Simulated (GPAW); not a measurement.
The system is CuO.

```xyz
4
Lattice="3.1795 0.0000 0.0000 -1.5898 2.7536 0.0000 0.0000 0.0000 4.4315" Properties=species:S:1:pos:R:3 pbc="T T T"
Cu    0.0000    0.0000    0.0000
Cu    0.0000    0.0000    2.2157
O     0.0000    1.8357    1.1079
O     1.5898    0.9179    3.3236
```

Measurements of this composition are mostly on another form, of space group No. 15.

Base run:

- Program: GPAW 26.7.0
- Functional: LDA
- Potentials or basis: the program's PAW data sets (release 1.2.1) made for this functional
- Cutoff: 800 eV
- Basis: pw
- k mesh: 8 × 8 × 5
- Occupations: fermi-dirac, width 0.05 eV
- Spin: no spin polarisation

Its results: band gap on the k mesh none (metal or under the smearing width); pressure -8.9 GPa.

Question: The run is repeated on the same cell with these changes: functional from LDA to PBE; potentials or basis from the program's PAW data sets (release 1.2.1) made for this functional to GPAW PAW data sets (gpaw-data 1.2.1). What comes out?

Answer: Band gap on the k mesh none (metal or under the smearing width); pressure 7.6 GPa.

Caveats: with this Cu data set, volumes or pressures lay over 1.5 % or 2 GPa off other programs in two to four cells of ten; the run has no spin polarisation; semilocal functionals often make such compounds metallic where correlation or magnetic order opens a gap, which also shifts bond lengths.

Wall times with 4 atoms in the input: LDA single point, 55 s; PBE single point, 56 s. They ran on one thread of Arm Neoverse V2. The times give a sense of scale, and aren't a controlled comparison. The hosts were shared with other jobs.
